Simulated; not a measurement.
# Relaxing zirconium (A15)

These are results of DFT, r2SCAN, plane waves (500 eV) with PAW, scalar-relativistic, not measurements. The PAW files were generated under PBE, with cores re-solved for the functional.

k-point mesh 5×5×5, Fermi-Dirac smearing 0.1 eV, no spin polarisation. Cell and atoms relax.

Starting structure:

```
CELL_PARAMETERS angstrom
5.71078 0.00000 0.00000
0.00000 5.71078 0.00000
0.00000 0.00000 5.71078
ATOMIC_POSITIONS crystal
Zr 0.00000 0.00000 0.00000
Zr 0.50000 0.50000 0.50000
Zr 0.25000 0.00000 0.50000
Zr 0.75000 0.00000 0.50000
Zr 0.50000 0.25000 0.00000
Zr 0.50000 0.75000 0.00000
Zr 0.00000 0.50000 0.25000
Zr 0.00000 0.50000 0.75000
```

Task: What cell does the relaxation end in?

Result: Pm-3n with a = 5.704 Å; 23.19 Å³ per atom against 23.28 at the start (-0.4 %).

Task: How much energy does the relaxation gain?

Result: 0.1 meV per atom.

Run time: the r2SCAN relaxation behind this (8 atoms in its input) needed 48 s (wall time) on 2 threads (processor not recorded). The program was a development build.
